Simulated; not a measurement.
The elements of this relaxed trial crystal are hidden behind letters.

```
lattice vectors (Å)
   7.2349    0.0000    0.0000
   0.0000    7.2349    0.0000
   0.0000    0.0000    4.2959
fractional positions
X 0.6722 0.6722 0.0000
X 0.8278 0.1722 0.5000
X 0.3278 0.3278 0.0000
X 0.1722 0.8278 0.5000
Z 0.8115 0.8115 0.5000
Z 0.6885 0.3115 0.0000
Z 0.1885 0.1885 0.5000
Z 0.3115 0.6885 0.0000
```

Level of theory: DFT PBE, scalar-relativistic, plane waves, PAW. Plane waves to 420 eV, a 4×4×6 mesh through Γ for the 8-atom cell and 0.02 eV Gaussian smearing; no spin polarisation.

- Space group: P4_2/mnm (No. 136)
- Conventional cell: a = 7.235 Å, c = 4.296 Å
- Volume per atom: 28.11 Å³
- Density: 3.05 g/cm³
- Energy over the elements: −1.237 eV/atom
- Gap on the 4×4×6 mesh of the 8-atom cell: 2.55 eV

Energies are uncorrected and count from the elements' standard states at the same level.

Question: X is an s-block element of period 3 and Z is a p-block element of period 4. Which elements are they?

Answer: X = Mg, Z = Se, so the formula is MgSe. Density times volume gives a mean mass of 3.05 × 28.11/1.6605 = 51.6 u per atom, and this set has 51.6 u. Mg has 4 Se at 2.58–2.61 Å; Se has 4 Mg at 2.58–2.61 Å. Other sets within the hints have nearly the same mass, so mass alone doesn't settle it; this one was computed.

Kohn–Sham gaps at this level usually fall short of measured ones. A later test with randomly moved atoms came back to the same energy, though modes that don't fit the test's cell weren't probed.

Wall time of the runs with 8 atoms in the input, where recorded: PBE single point, 10 s; PBE cell relaxation (2 runs), 65 to 72 s each. They ran on one thread of Arm Neoverse V2. Launch command: `dft run input.yaml --threads 1 --pin off --max-ram 2560MiB --backend cpu --events-out ev --progress --plain --runs-dir out`. The times give a sense of scale, and aren't a controlled comparison. The hosts were shared with other jobs. The program was a development build.
